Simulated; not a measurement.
Level of theory: DFT PBE, scalar-relativistic, plane waves, PAW, and for the lanthanide a 4f-in-core norm-conserving potential. Cutoff 660 eV, Γ-centred meshes of about 0.25 Å⁻¹ or finer for metals and 0.3 Å⁻¹ for insulators (2π included), Gaussian smearing. No spin polarisation.

These are static total energies at zero pressure.

Compare these two cells of PrBe3Si, each relaxed at this level.

A.

Space group I4mm (No. 107). a = 3.942 Å, b = 3.942 Å, c = 9.458 Å, α = 90.00°, β = 90.00°, γ = 90.00°
```json
{"atom": "Pr", "site": "2a", "symmetry": "4mm", "x": "0.0000", "y": "0.0000", "z": "0.0206"}
{"atom": "Be", "site": "2a", "symmetry": "4mm", "x": "0.0000", "y": "0.0000", "z": "0.3956"}
{"atom": "Be", "site": "4b", "symmetry": "2mm.", "x": "0.5000", "y": "0.0000", "z": "0.2764"}
{"atom": "Si", "site": "2a", "symmetry": "4mm", "x": "0.5000", "y": "0.5000", "z": "0.1460"}
```

B.

Space group Amm2 (No. 38). a = 3.754 Å, b = 5.924 Å, c = 6.778 Å, α = 90.00°, β = 90.00°, γ = 90.00°
| atom | site | symmetry | x | y | z |
| --- | --- | --- | --- | --- | --- |
| Pr | 2b | mm2 | 0.5000 | 0.5000 | 0.5355 |
| Be | 4d | m.. | 0.0000 | 0.3300 | 0.8510 |
| Be | 2b | mm2 | 0.5000 | 0.5000 | 0.9603 |
| Si | 2a | mm2 | 0.0000 | 0.5000 | 0.1645 |

Problem. Which is lower in energy, and by how much?

Solution. A is lower, by 142 meV/atom. A has space group I4mm (No. 107), 14.7 Å³/atom and no gap on its mesh; B has space group Amm2 (No. 38), 15.1 Å³/atom and no gap. Counting Be or Pr atoms around Si (for each partner element, those within 1.25 times its shortest distance or 1.15 times the sum of covalent radii, where it is the nearest in units of that sum or under 1.3; a plus sign parts groups by distance over the sum of covalent radii), A has Si 4+6 and B has Si 12. In A, Pr has 12 Be at 3.03–3.12 Å, 4 Si at 3.03 Å, 1 Si at 3.54 Å, 1 Be at 3.55 Å and 4 Pr at 3.94 Å; Be on a site of symmetry 4mm has 4 Be at 2.27 Å, 1 Si at 2.37 Å and 4 Pr at 3.03 Å; around Si lie 5 Be at 2.32–2.37 Å, 4 Pr at 3.03 Å and 1 Pr at 3.54 Å; 1 more site not described. In B, around Pr lie 11 Be at 2.88–3.02 Å, 2 Si at 3.14 Å, 4 Si at 3.61 Å and 2 Pr at 3.75 Å; Be on a site of symmetry m has 1 Be at 2.01 Å, 2 Be at 2.26 Å, 2 Si at 2.33–2.35 Å and 4 Pr at 2.99–3.02 Å; Si is surrounded by 6 Be at 2.33–2.35 Å, 2 Pr at 3.14 Å and 4 Pr at 3.61 Å; 1 more site not described. Both come from trial cells of a structure search.

With atoms moved at random, A came back. B had no clear such test and can be a saddle point.

The lanthanide is trivalent by construction, without f bands, f moments or other valences.

Wall times, where recorded: PBE cell relaxation (2 runs, 5 atoms), 2.5 to 3.5 min each on one thread; PBE phonon run, 4.4 min on 3 threads. They ran on Arm Neoverse V1. Launch command of the longest: `dft run input.yaml --threads 3 --pin off --max-ram 8448MiB --backend cpu --events-out ev --progress --plain --runs-dir out`. This isn't a like-for-like benchmark. The hosts were shared, so the times are rough. The program was a development build.
